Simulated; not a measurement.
All numbers below come from an electronic-structure code, DFT PBE, scalar-relativistic, plane waves, PAW. All cells share a 420 eV cutoff and Γ-centred k meshes spaced at most about 0.3 Å⁻¹ (about 0.25 or finer for metals, 2π included). No spin polarisation in the final relaxations.

Temperature and zero-point effects are left out.

Two relaxed structures of Al3Cu:

A.

```
Al Cu
1.0
     1.42818    0.82456    8.60626
    -1.42818    0.82456    8.60626
     0.00000   -1.64912    8.60626
Al Cu
3 1
Cartesian
  0.0000 0.0000 19.5074
  0.0000 0.0000 6.3114
  0.0000 0.0000 0.0000
  0.0000 0.0000 12.9094
```

B.

```
Al Cu
1.0
     2.74003   -3.89508    0.00000
     2.74003    3.89508    0.00000
     0.00000    0.00000    2.83370
Al Cu
3 1
Direct
  0.00000 0.00000 0.00000
  0.00000 0.50000 0.50000
  0.50000 0.00000 0.50000
  0.50000 0.50000 0.00000
```

Question: Which placement of the atoms is lower in energy, and by how much?

Answer: A is lower, by 7 meV/atom. The two share one framework of sites and differ in which element sits where. A has Al and Cu ordered on fcc sites, space group R-3m (No. 166), 15.2 Å³/atom and no gap on its mesh; B has Al and Cu ordered on fcc sites, space group Cmmm (No. 65), 15.1 Å³/atom and no gap. Counting all near atoms (those within 1.25 times the shortest distance at each site), A and B both have Al 12, Cu 12. In A, around Al on a site of symmetry 3m lie 3 Cu at 2.60 Å and 9 Al at 2.83–2.86 Å; Al on a site of symmetry -3m has 12 Al at 2.83–2.86 Å; Cu has 6 Al at 2.60 Å and 6 Cu at 2.86 Å. In B, Al on a site of symmetry mmm is surrounded by 2 Cu at 2.74 Å and 10 Al at 2.77–2.83 Å; Al on a site of symmetry 2/m has 8 Al at 2.74–2.83 Å and 4 Cu at 2.77 Å; Cu has 10 Al at 2.74–2.77 Å and 2 Cu at 2.83 Å. Both come from invented guesses.

The k mesh leaves some 4 meV/atom of noise in the energy of each metallic cell. With atoms moved at random, Cmmm came back. Other cells relaxed within their symmetry can be saddle points.

Of two of the runs behind this (PBE cell relaxation; inputs of 4 atoms), the shorter took 6.6 min of wall time and the longer 8.3 min, on one thread of Intel Xeon at 2.5 GHz (Skylake/Cascade Lake). Launch command: `dft run input.yaml --threads 1 --pin off --max-ram 2560MiB --backend cpu --events-out ev --progress --plain --runs-dir out`. The hosts were shared, so the times are rough. The program was a development build.
